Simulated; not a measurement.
## PtP2 (CdI2-type structure)

Computed with an electronic-structure code (plane waves, PAW, 420 eV cutoff): PBE with spin–orbit coupling, two-component spinors, 12×12×8 k-mesh, Gaussian smearing of 0.05 eV; PAW files: the program's generated set soft_2.

```
Pt P
1.0
     3.40097    0.00000    0.00000
    -1.70048    2.94532    0.00000
     0.00000    0.00000    4.55238
Pt P
1 2
Direct
  0.00000 0.00000 0.00000
  0.33333 0.66667 0.33154
  0.66667 0.33333 0.66846
```

The start was a prototype's sites filled with these elements. The Crystallography Open Database lists the compound in space group Pa-3, so this is a trial structure.

The pressure at this geometry is -0.2 GPa.

Q: Which orbitals carry the states at the Fermi level, and how many states are there?

A: Within 0.1 eV of it: P 3p 61 %, Pt 5d 25 %, P 3s 9 % (shares among the projected shells). The density of states at the Fermi level is about 1.2 states/eV per cell, averaged over 0.3 eV.

Density of states (tetrahedra, averaged over 0.3 eV; states/eV per cell of 3 atoms; energy in eV from the Fermi level; projections on Löwdin-orthogonalised atomic orbitals, summed over sites):

```csv
E,total,Pt 5d,P 3p,P 3s,Pt 6s
-5.80,1.59,0.82,0.67,0.05,0.03
-5.50,2.26,1.23,0.93,0.05,0.03
-5.20,3.19,2.04,1.04,0.05,0.02
-4.90,1.55,0.93,0.55,0.04,0.02
-4.60,1.40,0.91,0.40,0.05,0.01
-4.30,1.22,0.79,0.29,0.06,0.06
-4.00,4.00,2.60,0.91,0.25,0.18
-3.70,2.76,1.84,0.64,0.17,0.06
-3.40,4.96,3.44,1.09,0.27,0.08
-3.10,1.36,0.85,0.41,0.06,0.02
-2.80,2.09,1.22,0.68,0.11,0.04
-2.50,3.00,1.91,0.85,0.15,0.04
-2.20,1.80,1.07,0.54,0.10,0.06
-1.90,2.86,1.68,0.88,0.11,0.15
-1.60,1.61,0.73,0.67,0.08,0.08
-1.30,2.08,0.95,0.87,0.09,0.11
-1.00,1.96,0.68,1.05,0.09,0.07
-0.70,1.62,0.50,0.92,0.08,0.06
-0.40,1.45,0.39,0.85,0.09,0.05
-0.10,1.26,0.32,0.73,0.11,0.05
0.20,1.17,0.26,0.68,0.12,0.05
0.50,1.21,0.21,0.72,0.14,0.05
0.80,1.26,0.20,0.77,0.14,0.05
1.10,0.93,0.16,0.55,0.10,0.05
1.40,0.75,0.11,0.47,0.08,0.03
1.70,0.77,0.09,0.52,0.08,0.02
2.00,1.07,0.22,0.62,0.12,0.03
2.30,1.44,0.31,0.75,0.17,0.08
2.60,1.21,0.22,0.68,0.12,0.06
```

Wall times with 3 atoms in the input: PBE single point, 22 s; PBE single point with spin-orbit coupling, 26 s. They ran on 2 threads of Arm Neoverse V2. Launch command: `dft run input.yaml --threads 2 --pin off --max-ram 2662MiB --backend cpu --events-out ev --progress --plain --runs-dir out`. Each time covers all that its run computed. The hosts were shared with other jobs. The program was a development build.
